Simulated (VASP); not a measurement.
Crystal: AlCl.

```
Al Cl
1.0
     0.00000    2.84863    2.84863
     2.84863    0.00000    2.84863
     2.84863    2.84863    0.00000
Al Cl
1 1
Direct
  0.50000 0.50000 0.50000
  0.00000 0.00000 0.00000
```

The cell was built by a generator and needn't be a form met in nature.

* Program: VASP 6.6.1
* Task: relaxation of cell and atoms
* Functional: PW91
* Potentials or basis: VASP PAW PBE potentials, release 64 (Al, Cl)
* Cutoff: 600 eV
* k mesh: 8 × 8 × 8
* Occupations: fermi-dirac, width 0.05 eV
* Spin: no spin polarisation

At the start: pressure 5.7 GPa; volume 23.12 Å³/atom.

Where does the relaxation end?

Over 4 steps the energy falls by 77.0 meV/atom and the volume is 28.10 Å³/atom (+21.6 %); space group Fm-3m (No. 225, to 0.05 Å).

Step by step:
```csv
step,energy change (eV),largest force (eV/Å),pressure (GPa),volume (Å³)
1,0.0000,0.0000,5.71,46.23
2,-0.1298,0.0000,1.93,51.97
3,-0.1537,0.0000,0.20,55.71
4,-0.1541,0.0000,0.01,56.20
```

Final structure:
```xyz
2
Lattice="0.0000 3.0401 3.0401 3.0401 0.0000 3.0401 3.0401 3.0401 0.0000" Properties=species:S:1:pos:R:3 pbc="T T T"
Al    3.0401    3.0401    3.0401
Cl    3.0401    3.0401    0.0000
```

Caveat: the volume moved by over 15 % at a fixed basis, so the end points are rough; the PAW data sets were made with another functional, which shifts forces and pressure a little.

Timing: the PW91 cell relaxation behind this (2 atoms in its input) took 12 s on one MPI rank of Intel Xeon 6975P-C (Granite Rapids). The command was `mpirun -np 1 vasp_std > vasp.out`. The host was shared, so the time is rough.
